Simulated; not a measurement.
**Structure optimisation: zinc, diamond**

Theory: DFT, PBEsol, plane waves (420 eV) with PAW, scalar-relativistic. (PAW data from PBE, frozen cores regenerated.)

k-point mesh 10×10×10, Fermi-Dirac smearing 0.1 eV, no spin polarisation. Cell and atoms relax.

Starting structure:

```
Zn
1.0
     0.00000    2.73837    2.73837
     2.73837    0.00000    2.73837
     2.73837    2.73837    0.00000
Zn
2
Cartesian
  0.6846 0.6846 0.6846
  4.7922 4.7922 4.7922
```

Task: What cell does the relaxation end in?

Result: Fd-3m with a = 5.653 Å; 22.58 Å³ per atom against 20.53 at the start (10.0 %).

Task: How much energy does the relaxation gain?

Result: 25.3 meV per atom.

Path of the relaxation (the plane waves are chosen anew near the end, which can shift the energy a little):

```json
{"step": "0", "E − E(final) (meV/atom)": "25.28", "V (Å³/atom)": "20.534", "P (GPa)": "4.34", "max force (eV/Å)": "0.000"}
{"step": "1", "E − E(final) (meV/atom)": "9.26", "V (Å³/atom)": "21.320", "P (GPa)": "2.39", "max force (eV/Å)": "0.000"}
{"step": "2", "E − E(final) (meV/atom)": "1.01", "V (Å³/atom)": "22.364", "P (GPa)": "0.37", "max force (eV/Å)": "0.000"}
{"step": "3", "E − E(final) (meV/atom)": "0.83", "V (Å³/atom)": "22.583", "P (GPa)": "0.01", "max force (eV/Å)": "0.000"}
{"step": "4", "E − E(final) (meV/atom)": "0.00", "V (Å³/atom)": "22.583", "P (GPa)": "0.02", "max force (eV/Å)": "0.000"}
```

Timing: the PBEsol relaxation behind this (2 atoms in its input) needed 6.4 s of wall time on 2 threads (processor not recorded). The program was a development build.
